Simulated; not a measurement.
CuTeP: input and output

input.yaml

```yaml
crystal:
  lattice:
    - [2.035695, 3.525926, 0.0]
    - [-2.035695, 3.525926, 0.0]
    - [0.0, 0.0, 6.601674]
  atoms:
    - { symbol: P, position: [0.3333, 0.3334, 0.226] }
    - { symbol: Cu, position: [0.3333, 0.3334, 0.631] }
    - { symbol: Te, position: [0.0, 0.0, 0.0] }
  symmetry: { tolerance: 0.0003 }
kpoints:
  mp_grid: { grid: [10, 10, 5], shift: [0, 0, 0] }
  band_path:
    path:
      - [0.0, 0.0, 0.0]
      - [0.49999997, 0.50000001, 0.0]
      - [0.33333331, 0.66666671, 0.0]
      - [0.0, 0.0, 0.0]
      - [0.0, 0.0, 0.5]
      - [0.49999997, 0.50000001, 0.5]
      - [0.33333331, 0.66666671, 0.5]
      - [0.0, 0.0, 0.5]
      - [0.49999997, 0.50000001, 0.5]
      - [0.49999997, 0.50000001, 0.0]
      - [0.33333331, 0.66666671, 0.5]
    npoints: 6
magnetization:
  spin_polarized: false
scf:
  occupations: { method: fermi_dirac }
  lower_state_search: "off"
  max_iter: 200
hamiltonian:
  pseudopotentials: { kind: paw }
  xc: pbe
basis:
  ecutwfc: 420
  fft_grid_basis: typed
output:
  forces: true
  stress: true
  eigenvalues: true
  bader: true
  populations: true
  elf: true
  write_potential: true
  volumetric_format: npy
  dos:
    e_range: [-12, 8]
    de: 0.05
    projected: { site_lists: { Cu: [Cu], P: [P], Te: [Te] } }
checkpoint:
  read: saved_state
```

The run starts from an earlier solution of this cell. 

Output (shortened):

```
Warning: the atoms were moved onto the symmetric positions of the space group found under crystal.symmetry.tolerance 3.0e-4 (fractional; no operation is sought that the atoms, as they stand in a round, miss by more than twice it, and no atom is moved by as much as it), and the run uses the moved positions.
Pseudopotentials: kind: paw
Pseudopotential: P, paw, valence charge 5, recommended cutoff 420 eV (normal), P.paw
Pseudopotential: Cu, paw, valence charge 19, recommended cutoff 420 eV (normal), Cu.paw
Pseudopotential: Te, paw, valence charge 16, recommended cutoff 420 eV (normal), Te.paw
Functional definition: PBE
  exchange = pbe_x(kappa = kappa, mu = beta*pi^2/3)
  correlation = pbe_c(beta = beta)
Crystal: 3 atoms, lattice volume = 94.770 Å³
Basis set: ecut = 420 eV, 1811 PW (Γ), exchange–correlation on 60×60×90 points (8 copies of the dense FFT grid, shifted against one another)
Bands: 24, of which v1, the nominal top of the filled ones, is band 20 counted from 1 (19 counted from 0)
Symmetry: 6 space group operations
Space group: P3m1 (ITA 156), of the structure as read, at distance tolerance 1.4e-3 Å
k-points: 58 of 500 (time reversal used)
Initial density: read from a saved state, or passed on in memory by an earlier SCF of this step, an earlier step, the calling program or the single point that the run made first
Functional: x = pbe(κ = 0.804, μ = 0.2195), c = pbe(β = 0.0667)
SCF iter   1: F=—  Δρ=1.05e-3  dr2=5.01e-3
SCF iter   2: F=—  Δρ=1.04e-3  dr2=8.88e-4
SCF iter   3: F=—  Δρ=1.61e-3  dr2=1.59e-3
SCF iter   4: F=—  Δρ=2.28e-4  dr2=4.14e-5
SCF iter   5: F=—  Δρ=3.37e-5  dr2=1.15e-6
SCF iter   6: F=—  Δρ=2.05e-5  dr2=3.88e-7
SCF iter   7: F=-14358.1365 eV  Δρ=6.42e-6  dr2=3.73e-8
Free energy (F): -14358.1365 eV
Harris-Foulkes:  -14358.1365 eV  (|F-HF|=2.67e-8)
Internal energy: -14358.0778 eV  (E = F + TS)
E sigma→0 (E₀):  -14358.1072 eV
Entropy (-TS):   -0.0586 eV (-19.539 meV/atom)
Fermi energy:    5.5897 eV
--- Per-component energies (eV) ---
  E_band       = -874.7441
  E_kinetic    = 541.7243
  E_local      = -7712.0982  (includes V_loc(G=0)·N_el)
  E_nonlocal   = 126.3368
  E_hartree    = 3650.2023
  E_xc         = -267.2711
  E_vxc        = -269.5038  (∫ρ·V_xc dr)
  E_paw        = -6906.3755  (= ΣΔE_a)
  E_vpaw       = -861.5958  (= ΣTr[D̂ρ^β])
  E_aug_tail   = 0.0001  (compensation charges beyond the density's cutoff)
  E_ewald      = -3790.5964
  E_smearing   = -0.0586  (= −TS)
--- Stress (GPa, compression-positive) ---
       -4.2540       0.0000       0.0000
        0.0000      -4.2540       0.0000
        0.0000       0.0000     -10.3270
  P = ⅓ Tr σ = -6.2783 GPa (-62.783 kbar)
--- Löwdin populations: 3 sites ---
  site symbol       q [e]
     0      P      5.2496
     1     Cu     18.8282
     2     Te     15.7601
  spilling = 0.0041 (of n_electrons = 40.0000)
--- Bader charges: 3 sites ---
  site symbol  charge [e]  shift [e]
     0      P     -0.2335     0.0005
     1     Cu      0.0965     0.0005
     2     Te      0.1370     0.0000
```

Origin: a known structure type with other elements, at an estimated volume, so it need not be a known compound.

The run behind this (3 atoms in its input) took 42 s on one thread (processor not recorded). The program was a development build.
